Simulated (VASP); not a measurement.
# Ga: phonons at the zone centre

Ga, Cmce (no. 64), 4 atoms in the cell. LDA, zone-centre phonons; PAW potentials Ga_d (LDA set).

Geometry: relaxed with this functional.

## Input

INCAR:
```
PREC = Accurate
ENCUT = 510
EDIFF = 1E-7
ISMEAR = 1
SIGMA = 0.2
LREAL = False
LASPH = True
ALGO = Normal
NELM = 120
LWAVE = False
LCHARG = False
GGA = CA
IBRION = 6
NFREE = 2
POTIM = 0.015
NSW = 1
ISIF = 2
KPAR = 4
```

KPOINTS:
```
Automatic mesh
0
Gamma
  14 14 12
  0 0 0
```

POSCAR:
```
Ga
1.0
    2.2104880123     -3.7504763152      0.0000000000
    2.2104880123      3.7504763152      0.0000000000
    0.0000000000      0.0000000000      4.4425120054
Ga
4
Direct
    0.3440171995      0.6559828005      0.4155475649
    0.1559828005      0.8440171995      0.9155475649
    0.6559828005      0.3440171995      0.5844524351
    0.8440171995      0.1559828005      0.0844524351
```

Commands:
```
cat potpaw_LDA.64/Ga_d/POTCAR > POTCAR
mpirun -np 4 vasp_std > vasp.out
```

## Result

- Highest optical mode (cm⁻¹): 246
- Lowest optical mode (cm⁻¹, negative if imaginary): 62

Optical modes at the zone centre:

| cm⁻¹ |
|---|
| 61.9 |
| 97.8 |
| 100.6 |
| 113.0 |
| 157.7 |
| 188.8 |
| 195.4 |
| 216.9 |
| 246.1 |

Limits: the cell was relaxed beforehand at a higher cutoff and on a dense mesh; whether these settings would do for relaxing it wasn't tried.

VASP 6.6.1 took 649 s on 4 cores (Intel Xeon 6975P-C (Granite Rapids)), a shared host.
